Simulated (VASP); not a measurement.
Here is a VASP 6.6.1 calculation.

INCAR

```
SYSTEM = GePt
PREC     = Accurate       ! precision mode
ENCUT    = 520            ! plane-wave cutoff, eV
EDIFF    = 1E-7           ! SCF threshold, eV
ISMEAR   = 0              ! smearing method
SIGMA    = 0.1            ! smearing width, eV
LREAL    = .False.        ! projectors in reciprocal space
LASPH    = .True.         ! aspherical terms in the spheres
NELM     = 60             ! most SCF steps
ALGO     = Fast           ! electronic algorithm
ISIF     = 2              ! what is computed and relaxed
LWAVE    = .False.        ! write WAVECAR
LCHARG   = .False.        ! write CHGCAR
GGA      = PE             ! functional
NBANDS   = 58             ! bands
```

KPOINTS

```
regular mesh
0
Gamma
  3 3 1
  0 0 0
```

POSCAR

```
GePt
1.0
    6.1147910000      0.0000000000      0.0000000000
    0.0114860000      5.7776630000      0.0000000000
    0.0000000000      0.0000000000     13.2748540000
Pt Ge
4 4
Direct
    0.1839565107      0.0188389319      0.0653789488
    0.7212331870      0.4971965308      0.2119003343
    0.2968062520      0.4973708228      0.0670900787
    0.8112495974      0.0132563980      0.2069858546
    0.5988785907      0.1835785507      0.0685586448
    0.0873778245      0.3114108594      0.2158523175
    0.9087533249      0.6882594225      0.0723076879
    0.4063645328      0.8369155487      0.2087592074
```

Potentials or basis: VASP PAW PBE potentials, release 64 (Pt, Ge_d).

The run is started by

```sh
$ cat potpaw_PBE.64/Pt/POTCAR potpaw_PBE.64/Ge_d/POTCAR > POTCAR
$ mpirun -np 1 vasp_std > vasp.out
```

Problem. What does it give for the largest force?

Solution. 1.639 eV/Å.

Problem. Estimate the band gap on the k mesh.

Solution. None (metal or under the smearing width).

Forces on the atoms (eV/Å):
```
Pt   0.953 -0.123  0.839
Pt  -0.504  0.302 -0.645
Pt  -0.366  0.343  1.106
Pt  -1.114 -1.147 -0.362
Ge  -0.546  0.607 -0.474
Ge   0.964  0.410 -0.001
Ge   0.422  0.129 -0.375
Ge   0.192 -0.521 -0.088
```

Caveat: the k mesh is coarse (spacing up to 0.36 Å⁻¹), so the values aren't converged. The run has no spin-orbit coupling, so splittings on Pt are missing.

The PBE single point behind this (8 atoms in its input) took 3.7 min of wall time on one MPI rank of Intel Xeon 6975P-C (Granite Rapids). The host was shared with other jobs.
